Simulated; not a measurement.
Equation of state of cadmium, fcc

The calculation used DFT, revPBE, plane waves (420 eV) with PAW, scalar-relativistic. (PAW data from PBE, frozen cores regenerated.)

The cell is scaled uniformly from the relaxed one, with fractional coordinates and shape fixed. Energies are extrapolated to zero smearing, pressures are those at the given smearing. Magnetic state: spin not included.

```csv
V (Å³/atom),E − E₀ (meV/atom),P (GPa)
21.096,46.4,6.17
22.055,18.2,3.48
23.014,3.8,1.45
23.973,0.0,-0.09
24.932,4.2,-1.25
25.891,14.5,-2.12
26.850,29.3,-2.74
```

Question: Fit a third-order Birch-Murnaghan equation.

Answer: V₀ = 23.91 Å³/atom, B₀ = 34 GPa, B₀′ = 5.9.

Cost: 7 timed runs behind this (revPBE equation of state) needed 0.59 to 0.89 s of wall time each (median 0.72 s), on 2 threads of Intel Xeon 6975P-C (Granite Rapids). The hosts were shared with other jobs. The program was a development build.
